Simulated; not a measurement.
# TiAl₂: relaxation

Run with:

```bash
dft run input.yaml --threads 2 --pin off --max-ram 2560MiB --backend cpu --events-out ev --progress --plain --runs-dir out
```

The input file (plane waves):

```yaml
crystal:
  lattice:
    - [0.0, 0.0, 4.9227979]
    - [3.06198604, -3.06198604, 2.46139945]
    - [3.06198604, 3.06198604, -2.46139945]
  atoms:
    - { symbol: Ti, position: [0.25, 0.0, 0.0], spin: 1, spin_axis: [0.0, 0.0, 1.0] }
    - { symbol: Ti, position: [0.75, 0.0, 0.0], spin: 1, spin_axis: [0.0, 0.0, 1.0] }
    - { symbol: Al, position: [0.6581, 0.5, 0.8162] }
    - { symbol: Al, position: [0.1581, 0.1838, 0.5] }
    - { symbol: Al, position: [0.3419, 0.5, 0.1838] }
    - { symbol: Al, position: [0.8419, 0.8162, 0.5] }
  symmetry: { detect: false }
kpoints:
  mp_grid: { grid: [5, 5, 5], shift: [0, 0, 0] }
magnetization:
  noncollinear: true
  spin_orbit: true
scf:
  occupations: { method: fermi_dirac }
  lower_state_search: "off"
hamiltonian:
  pseudopotentials: { kind: paw_fr }
  xc: pbe
  hubbard:
    projectors: all-electron-ortho-atomic
    sites: [{ species: Ti, l: d, u_eff: 2.28 }]
basis:
  ecutwfc: 420
  fft_grid_basis: typed
relax:
  max_steps: 80
  cell: { p_target: 0.0 }
output:
  forces: true
  stress: true
  eigenvalues: true
  bader: true
  populations: true
  elf: true
  write_potential: true
  volumetric_format: npy
  dos:
    e_range: [-12, 8]
    de: 0.05
    projected: { site_lists: { Al: [Al], Ti: [Ti] } }
    method: { smearing: { sigma: 0.1, scheme: gaussian } }
  write_density: true
checkpoint:
  read: saved_state
```

Origin of the cell: a known structure type with other elements, at an estimated volume, so it need not be a known compound.

The smearing width isn't typed, so it takes its default of 0.1 eV.

The saved state is a converged single point of the same cell, with its larger moments on Ti1 (non-collinear), Ti2 (non-collinear).

The program first moved the atoms by about 0.01 Å at random, to leave a saddle point that the symmetry would hold.

Steps («new basis» is an SCF on plane waves selected anew at the same cell):

```
step  ΔF (meV/atom)  max force component (eV/Å)  P (GPa)  volume (Å³)  SCF iterations   step was
   1            0.0                       0.154    24.38        92.31              10   accepted
   2         -211.3                       0.103     8.21       105.37               9   accepted
   3         -261.9                       0.167     1.62       114.23               9   accepted
   4         -308.7                       0.244    -1.55       121.12              11   accepted
   5         -348.3                       0.368    -0.67       122.28              11   accepted
   6         -367.8                       0.142     3.27       120.12              11   accepted
   7         -389.0                       0.077    -0.11       125.62              11   accepted
   8         -394.6                       0.020     0.28       125.26              10   accepted
   9         -395.2                       0.001     0.04       125.81               8   accepted
  10         -395.2                       0.000     0.00       125.91               7   accepted
  11         -395.2                       0.001     0.00       125.92               8   accepted
  12         -406.0                       0.001     0.79       125.92               9  new basis
  13         -406.5                       0.019     0.07       127.13               9   accepted
  14         -406.5                       0.001     0.00       127.26               8   accepted
  15         -406.6                       0.001     0.00       127.26               6  new basis
```

Step 1, with forces in eV/Å:

```xyz
6
Lattice="0.000 0.000 4.923 3.062 -3.062 2.461 3.062 3.062 -2.461" Properties=species:S:1:pos:R:3:forces:R:3 pbc="T T T" step=1
Ti    0.001   -0.010    1.229   -0.010    0.154    0.119
Ti    0.002    0.009    3.696    0.014    0.034   -0.080
Al    4.026    0.976    2.465    0.061   -0.139   -0.063
Al    2.095    0.975    0.007    0.007   -0.072    0.037
Al    2.100   -0.964    2.468    0.024    0.046    0.032
Al    4.029   -0.958    4.921   -0.095   -0.023   -0.046
```

Step 2, with forces in eV/Å:

```xyz
6
Lattice="-0.001 0.000 5.114 3.208 -3.211 2.556 3.209 3.211 -2.557" Properties=species:S:1:pos:R:3:forces:R:3 pbc="T T T" step=2
Ti    0.000   -0.007    1.278   -0.003    0.068    0.069
Ti    0.002    0.010    3.840    0.004   -0.006   -0.052
Al    4.236    1.036    2.557    0.103    0.034   -0.027
Al    2.180    1.036    0.010   -0.074    0.062    0.019
Al    2.185   -1.025    2.565   -0.078   -0.064    0.014
Al    4.234   -1.020    5.109    0.048   -0.094   -0.022
```

Step 3, with forces in eV/Å:

```xyz
6
Lattice="-0.004 0.001 5.327 3.267 -3.279 2.660 3.271 3.279 -2.665" Properties=species:S:1:pos:R:3:forces:R:3 pbc="T T T" step=3
Ti   -0.001   -0.003    1.333    0.000    0.023    0.025
Ti    0.000    0.011    3.999    0.000   -0.006   -0.020
Al    4.347    1.092    2.659    0.164    0.149   -0.010
Al    2.190    1.092    0.012   -0.154    0.159    0.010
Al    2.192   -1.081    2.672   -0.157   -0.158    0.005
Al    4.343   -1.078    5.316    0.147   -0.167   -0.009
```

Step 4, with forces in eV/Å:

```xyz
6
Lattice="-0.009 0.003 5.550 3.176 -3.433 2.768 3.182 3.430 -2.779" Properties=species:S:1:pos:R:3:forces:R:3 pbc="T T T" step=4
Ti   -0.003    0.000    1.391    0.002    0.009   -0.002
Ti   -0.003    0.011    4.166   -0.003   -0.010    0.002
Al    4.309    1.305    2.765    0.239    0.218    0.003
Al    2.047    1.305    0.012   -0.241    0.214   -0.002
Al    2.044   -1.296    2.780   -0.242   -0.219   -0.003
Al    4.299   -1.291    5.533    0.244   -0.213    0.003
```

Step 5, with forces in eV/Å:

```xyz
6
Lattice="-0.009 0.002 5.589 3.062 -3.569 2.787 3.069 3.566 -2.799" Properties=species:S:1:pos:R:3:forces:R:3 pbc="T T T" step=5
Ti   -0.002    0.003    1.401    0.004   -0.005   -0.006
Ti   -0.003    0.008    4.195   -0.001    0.010    0.006
Al    4.263    1.542    2.788    0.353   -0.095    0.008
Al    1.865    1.543    0.008   -0.363   -0.098   -0.016
Al    1.862   -1.534    2.796   -0.360    0.092   -0.006
Al    4.254   -1.529    5.577    0.368    0.097    0.015
```

Step 6, with forces in eV/Å:

```xyz
6
Lattice="-0.002 0.000 5.441 3.110 -3.546 2.719 3.114 3.548 -2.722" Properties=species:S:1:pos:R:3:forces:R:3 pbc="T T T" step=6
Ti    0.003    0.006    1.363   -0.005    0.010    0.013
Ti    0.000    0.002    4.084    0.005    0.024   -0.004
Al    4.501    1.643    2.724    0.142   -0.036   -0.021
Al    1.720    1.647   -0.002   -0.129   -0.023    0.031
Al    1.721   -1.635    2.721   -0.130    0.017    0.016
Al    4.502   -1.629    5.446    0.116    0.008   -0.035
```

Step 7, with forces in eV/Å:

```xyz
6
Lattice="0.000 -0.001 5.598 3.156 -3.553 2.800 3.158 3.555 -2.800" Properties=species:S:1:pos:R:3:forces:R:3 pbc="T T T" step=7
Ti    0.006    0.008    1.402   -0.009   -0.007    0.014
Ti    0.003    0.003    4.203    0.004    0.017   -0.013
Al    4.734    1.765    2.803   -0.051    0.066   -0.006
Al    1.576    1.778   -0.001    0.061    0.075    0.025
Al    1.575   -1.763    2.802    0.064   -0.077    0.005
Al    4.739   -1.757    5.606   -0.069   -0.075   -0.024
```

Step 8, with forces in eV/Å:

```xyz
6
Lattice="0.000 0.000 5.622 3.276 -3.400 2.811 3.276 3.401 -2.811" Properties=species:S:1:pos:R:3:forces:R:3 pbc="T T T" step=8
Ti    0.002    0.005    1.409    0.002   -0.002    0.002
Ti    0.002    0.005    4.220    0.003    0.002   -0.002
Al    4.913    1.699    2.814   -0.015    0.020    0.001
Al    1.639    1.704    0.003    0.014    0.017    0.000
Al    1.639   -1.693    2.815    0.014   -0.017   -0.001
Al    4.915   -1.690    5.625   -0.017   -0.020    0.000
```

Step 12, with forces in eV/Å:

```xyz
6
Lattice="0.000 0.000 5.611 3.350 -3.350 2.805 3.350 3.350 -2.805" Properties=species:S:1:pos:R:3:forces:R:3 pbc="T T T" step=12
Ti    0.001    0.005    1.406    0.000    0.000    0.000
Ti    0.001    0.005    4.211    0.000    0.000    0.000
Al    5.025    1.680    2.809    0.001    0.000    0.000
Al    1.676    1.680    0.004   -0.001    0.000    0.000
Al    1.676   -1.670    2.809   -0.001    0.000    0.000
Al    5.025   -1.670    5.614    0.001    0.001    0.000
```

Step 13, with forces in eV/Å:

```xyz
6
Lattice="0.000 0.000 5.637 3.360 -3.356 2.818 3.360 3.356 -2.819" Properties=species:S:1:pos:R:3:forces:R:3 pbc="T T T" step=13
Ti    0.002    0.004    1.413   -0.001    0.004    0.001
Ti    0.002    0.004    4.231   -0.002    0.002    0.000
Al    5.049    1.687    2.822   -0.017    0.008   -0.001
Al    1.672    1.689    0.003    0.019    0.009    0.000
Al    1.676   -1.678    2.822    0.019   -0.011    0.001
Al    5.045   -1.675    5.640   -0.019   -0.012   -0.001
```

Step 15, with forces in eV/Å:

```xyz
6
Lattice="0.000 0.000 5.640 3.361 -3.357 2.820 3.361 3.357 -2.820" Properties=species:S:1:pos:R:3:forces:R:3 pbc="T T T" step=15
Ti    0.001    0.005    1.414    0.000    0.000    0.000
Ti    0.001    0.005    4.233    0.000    0.000    0.000
Al    5.043    1.684    2.823   -0.001    0.000    0.000
Al    1.680    1.684    0.004    0.001    0.000    0.000
Al    1.681   -1.674    2.823    0.001    0.000    0.000
Al    5.042   -1.674    5.643   -0.001    0.000    0.000
```

```yaml
Free_energy_lowered_by: 406.6 meV/atom
Volume_change: 37.86 %
Final_pressure: 0.00 GPa
Relaxation_steps_listed: 15
Total_moment: 2.10 μB
```

Caveats: the displaced walk ended near the symmetry of the start; the k mesh is coarse if the cell is a metal; the magnetic state was chosen at the start cell and may not be the lowest after relaxing; the program displaced the start to leave a saddle point.

Time: 19 min on 2 threads of Intel(R) Xeon(R) 6975P-C (Granite Rapids), with other jobs on the host, peak memory 2.6 GiB, from a saved density.
